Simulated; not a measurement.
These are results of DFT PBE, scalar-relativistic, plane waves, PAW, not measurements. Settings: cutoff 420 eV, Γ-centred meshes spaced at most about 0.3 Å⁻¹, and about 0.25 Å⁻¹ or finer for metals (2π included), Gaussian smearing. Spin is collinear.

Temperature and zero-point effects are left out.

Question: Order these relaxed structures of MnGe5 by energy, lowest first, with the energy over the lowest of them.
A.
(parallel moments up to 2.3 μB)
```
CELL_PARAMETERS angstrom
4.33591 0.00000 0.00000
0.00000 4.33591 0.00000
0.00000 0.00000 6.11835
ATOMIC_POSITIONS crystal
Mn 0.00000 0.00000 0.00000
Ge 0.00000 0.50000 0.77694
Ge 0.50000 0.50000 0.50000
Ge 0.50000 0.00000 0.77694
Ge 0.00000 0.50000 0.22306
Ge 0.50000 0.00000 0.22306
```

B.
(parallel moments up to 1.1 μB)
```
CELL_PARAMETERS angstrom
-3.19589 3.19589 5.01030
3.19589 -3.19589 5.01030
3.19589 3.19589 -5.01030
ATOMIC_POSITIONS crystal
Mn 0.75000 0.75000 0.00000
Mn 0.25000 0.25000 0.00000
Ge 0.00472 0.20762 0.50000
Ge 0.99528 0.79238 0.50000
Ge 0.20762 0.70762 0.20290
Ge 0.79238 0.29238 0.79710
Ge 0.49528 0.99528 0.20290
Ge 0.50472 0.00472 0.79710
Ge 0.70762 0.50472 0.50000
Ge 0.29238 0.49528 0.50000
Ge 0.00000 0.00000 0.00000
Ge 0.50000 0.50000 0.00000
```

C.
(parallel moments up to 3.4 μB)
```
CELL_PARAMETERS angstrom
4.90904 0.00000 0.00000
-2.45452 4.25135 0.00000
0.00000 0.00000 5.26040
ATOMIC_POSITIONS crystal
Mn 0.00000 0.00000 0.00000
Ge 0.33333 0.66667 0.00000
Ge 0.33333 0.66667 0.50000
Ge 0.66667 0.33333 0.50000
Ge 0.66667 0.33333 0.00000
Ge 0.00000 0.00000 0.50000
```

Answer: B (0 meV/atom), A (60 meV/atom), C (166 meV/atom). Forms: B I4/mcm; A P4/mmm; C P6/mmm. Counting Ge atoms around Mn (those within 1.25 times the shortest such distance or 1.15 times the sum of covalent radii, 1.27 where that leaves under three): B has Mn 10; A has Mn 8; C has Mn 8. C holds Ge–Ge chains (shortest 2.63 Å) (bonds between like non-metal atoms; other contacts aren't counted). All come from invented guesses. Even the lowest of the cells shown lies +0.13 eV/atom against the elements.

The magnetic state reached may not be the lowest. Cells relaxed within their symmetry can be saddle points. Some structure types and database cells were kept out of the candidates from the start, so a known form may be missing.
